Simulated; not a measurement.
# Notes on TaAgBi

```
Ta Ag Bi
1.0
     4.67543   -0.11507   -0.03968
    -2.43736    3.96357    0.01297
    -0.06900   -0.01378    7.37533
Ta Ag Bi
2 2 2
Direct
  0.97342 0.96895 0.00645
  0.00366 0.00174 0.49819
  0.34408 0.63947 0.25462
  0.64962 0.30678 0.74440
  0.34966 0.68030 0.73011
  0.68698 0.32247 0.26154
```

Single point with PBE, no spin polarisation. Cutoff 420 eV, PAW datasets, 5×5×3 (shifted by 0, 0.5, 0.5 steps) k mesh, fermi-dirac filling (width 0.1 eV).

Task: Which atom feels the largest force, and which way?

Result: The largest is on Bi5: 2.59 eV/Å, components (0.21, -2.58, 0.09). It makes 175° with the line to a nearest neighbour, Ag4 at 2.45 Å, pointing away from it.

Task: Is the cell too large or too small?

Result: The pressure is 0.9 GPa (compression positive), so with the atoms held at these fractions the cell would first expand; the forces are large, so a full relaxation may end otherwise. The principal stresses -9.6, 3.6, 8.9 GPa differ, so its shape would change too.

Task: Metal or insulator?

Result: It is a metal, with about 8 states/eV a cell as the mean within 0.25 eV of the Fermi level, mostly Ta d (77 %).

Task: Is it stable against the elements?

Result: 1.09 eV an atom against the elements' usual phases (free molecules for gases, crystals otherwise, with no correction for O₂ or N₂), so at this geometry it isn't bound against them. Relaxing would lower it.

Origin: a cell with some sites substituted, so it need not be a known compound. Caveats: many states at the Fermi level without spin polarisation, so a magnetic state may lie lower; the k mesh is coarse if the cell is a metal; atoms or cell far from equilibrium.

Timing: the run behind this (6 atoms in its input) took 17 s (wall time) on 2 threads (processor not recorded). The program was a development build.
